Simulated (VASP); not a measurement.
The system is TiMoSe3.

```
Ti Mo Se
1.0
     4.51231    0.00000    0.00000
     0.00000    4.51231    0.00000
     0.00000    0.00000    4.69381
Ti Mo Se
1 1 3
Direct
  0.50000 0.50000 0.50000
  0.00000 0.00000 0.00000
  0.00000 0.00000 0.50000
  0.50000 0.00000 0.00000
  0.00000 0.50000 0.00000
```

The cell was built by a generator and needn't be a form met in nature.

```yaml
Program: VASP 6.6.1
Task: relaxation of cell and atoms
Functional: PBE
Potentials_or_basis: VASP PAW PBE potentials, release 64 (Ti_sv, Mo_sv, Se)
Cutoff: 520 eV
k_mesh: 3 × 3 × 3
Occupations: gaussian, width 0.15 eV
Spin: no spin polarisation
```

At the start: pressure 29.0 GPa; volume 19.11 Å³/atom.

Problem. How do energy, volume and symmetry change on relaxing?

Solution. Over 8 steps the energy falls by 346.8 meV/atom and the volume is 23.84 Å³/atom (+24.7 %); space group Pm-3m (No. 221, to 0.05 Å).

The path:
```tsv
step	energy change (eV)	largest force (eV/Å)	pressure (GPa)	volume (Å³)
1	0.0000	0.0000	29.03	95.57
2	49.7520	0.0000	3.12	151.88
3	0.9057	0.0000	-12.14	165.05
4	0.0978	0.0000	-11.26	154.28
5	-1.5531	0.0000	7.61	110.46
6	-1.7252	0.0000	0.58	117.97
7	-1.7282	0.0000	-0.43	119.23
8	-1.7342	0.0000	-0.41	119.19
```

Final structure:
```
CELL_PARAMETERS angstrom
4.91040 0.00000 0.00000
0.00000 4.91040 0.00000
0.00000 0.00000 4.94336
ATOMIC_POSITIONS crystal
Ti 0.50000 0.50000 0.50000
Mo 0.00000 0.00000 0.00000
Se 0.00000 0.00000 0.50000
Se 0.50000 0.00000 0.00000
Se 0.00000 0.50000 0.00000
```

Caveat: the k mesh is coarse (spacing up to 0.46 Å⁻¹), so the values aren't converged; the volume moved by over 15 % at a fixed basis, so the end points are rough.

Cost: the PBE cell relaxation behind this (5 atoms in its input) took 2.7 min of wall time on one MPI rank of Intel Xeon 6975P-C (Granite Rapids). Command: `mpirun -np 1 vasp_std > vasp.out`. The host was shared with other jobs, which can slow a run.
